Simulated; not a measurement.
Equation of state of beryllium, simple cubic

Theory: DFT, PBEsol, plane waves (420 eV) with PAW, scalar-relativistic. (PAW data from PBE, frozen cores regenerated.)

The cell is scaled uniformly from the relaxed one, with fractional coordinates and shape fixed. Energies are extrapolated to zero smearing, pressures are those at the given smearing. Magnetic state: spin not included.

```csv
V (Å³/atom),E − E₀ (meV/atom),P (GPa)
8.934,43.6,12.39
9.340,18.5,7.60
9.746,4.6,3.58
10.152,0.0,0.21
10.558,3.3,-2.63
10.964,13.1,-5.03
11.370,28.6,-7.04
```

(1) Fit a third-order Birch-Murnaghan equation.

## Answers

(1) V₀ = 10.18 Å³/atom, B₀ = 77 GPa, B₀′ = 3.3.

Cost: 7 timed runs behind this (PBEsol equation of state) took 0.27 to 0.38 s of wall time each (median 0.29 s), on 2 threads of Intel Xeon 6975P-C (Granite Rapids). The hosts were shared, and the program was a development build.
